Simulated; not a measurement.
S and O on the sites of zinc blende: ordering energies of Cd2SO

The calculation used DFT PBE, scalar-relativistic, plane waves, PAW. All cells share a 420 eV cutoff and Γ-centred k meshes spaced about 0.3 Å⁻¹ or finer (0.25 for metals, 2π included). No spin polarisation.

Temperature and zero-point effects are left out. Each row is a relaxed arrangement of S and O on shared sites of the zinc blende type. The column n gives the unlike atoms among the 12 nearest shared sites, averaged over those sites; energies count from the lowest row.

| row | space group | source | atoms | n (of 12) | V (Å³/atom) | gap on mesh (eV) | ΔE (meV/atom) |
| --- | --- | --- | --- | --- | --- | --- | --- |
| 1 | R3m (No. 160) | invented | 4 | 6.00 | 21.14 | 0 | 59.9 |
| 2 | P-4m2 (No. 115) | invented | 4 | 8.00 | 20.99 | 0 | ? |
| 3 | I-42d (No. 122) | invented | 8 | 8.00 | 20.92 | 0.25 | 0.0 |

The cell of row 2:

```
Cd S O
1.0
     3.93028    0.00000    0.00000
     0.00000    3.93028    0.00000
     0.00000    0.00000    5.43610
Cd S O
2 1 1
Direct
  0.50000 0.00000 0.70754
  0.00000 0.50000 0.29246
  0.00000 0.00000 0.00000
  0.50000 0.50000 0.50000
```

Problem. Estimate the missing energy, and say where the row ranks.

Solution. 29.8 meV/atom, above row 3 and below row 1. The energy falls with n on the whole, though n alone doesn't fix it. Rows 2 and 3 share n and still differ by 29.8 meV/atom, so farther pairs, strain or a change of electronic state count too. Row 2: Cd is surrounded by 2 O at 2.27 Å and 2 S at 2.53 Å; around S lie 4 Cd at 2.53 Å; O is surrounded by 4 Cd at 2.27 Å.

Kohn–Sham gaps at this level usually fall short of measured ones. The zero gap of R3m, P-4m2 may come from the functional, which often closes small gaps. The lowest form computed is outside the table: Pna2_1, 14 meV/atom below the lowest row. Only small cells were tried; in real samples the shared sites are often disordered. Some structure types and database cells were kept out of the candidates from the start, so a known form may be missing.

Timing: 12 of the runs behind this (PBE cell relaxation; inputs of 4 to 16 atoms) needed 4.6 s to 5 min of wall time each (median 34 s), on one thread of AMD EPYC 9R45 (Zen 5). Launch command: `dft run input.yaml --threads 1 --pin off --max-ram 2560MiB --backend cpu --events-out ev --progress --plain --runs-dir out`. The hosts were shared, and the program was a development build.
